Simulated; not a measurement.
# CaGaSi: the cost of one run

Program: an electronic-structure code. Level of theory: DFT PBEsol, with the methods named in each step. These are calculated values, not measurements.

1 further run of the same task is left out (it didn't finish).

**1. The system as given**

It takes space group P-6m2 (No. 187, hexagonal). Conventional cell: a = 4.108 Å, b = 4.108 Å, c = 4.408 Å, α = 90.00°, β = 90.00°, γ = 120.00°. Ca (site symmetry -6m2) is surrounded by 6 Ga at 3.24 Å and 6 Si at 3.24 Å. Ga (site symmetry -6m2) is surrounded by 3 Si at 2.37 Å. Around Si (site symmetry -6m2) lie 3 Ga at 2.37 Å and 6 Ca at 3.24 Å.

Coordinates:

```cif
data_structure
_symmetry_space_group_name_H-M 'P 1'
_symmetry_Int_Tables_number 1
_cell_length_a 4.1079
_cell_length_b 4.1079
_cell_length_c 4.4085
_cell_angle_alpha 90.000
_cell_angle_beta 90.000
_cell_angle_gamma 120.000
_cell_volume 64.43
loop_
_atom_site_label
_atom_site_type_symbol
_atom_site_fract_x
_atom_site_fract_y
_atom_site_fract_z
_atom_site_occupancy
Ca1 Ca 0.66667 0.33333 0.00000 1
Ga1 Ga 0.00000 0.00000 0.50000 1
Si1 Si 0.33333 0.66667 0.50000 1
```

Atoms are numbered in the order of the input: Ca1, Ga2, Si3.

**2. Shortest bond scaled by 1, PAW**

The input, input.yaml:

```yaml
crystal:
  lattice:
    - [4.1079182483, 0.0, 0.0]
    - [-2.0539591241, 3.5575615597, 0.0]
    - [0.0, 0.0, 4.40848383]
  atoms:
    - { symbol: Ca, position: [0.6666666667, 0.3333333333, 0.0] }
    - { symbol: Ga, position: [0.0, 0.0, 0.5] }
    - { symbol: Si, position: [0.3333333333, 0.6666666667, 0.5] }
kpoints:
  mp_grid: { grid: [9, 9, 7] }
scf:
  occupations: { method: fermi_dirac, width: 0.05 }
hamiltonian:
  xc: pbesol
  pseudopotentials: { kind: paw }
output:
  forces: true
  stress: true
  eigenvalues: true
  efg: { contact_densities: true }
  populations: true
  write_density: true
  write_potential: true
  elf: true
  volumetric_format: npy
```

Run with:

```
$ dft run input.yaml --threads 1 --pin off --max-ram 3072MiB --backend cpu --events-out ev --progress --plain --runs-dir out
```

What time and memory should one allow on 1 thread of AMD EPYC 9R45 (Zen 5), shared host?

About 3.2 s, with a peak of 0.49 GiB.
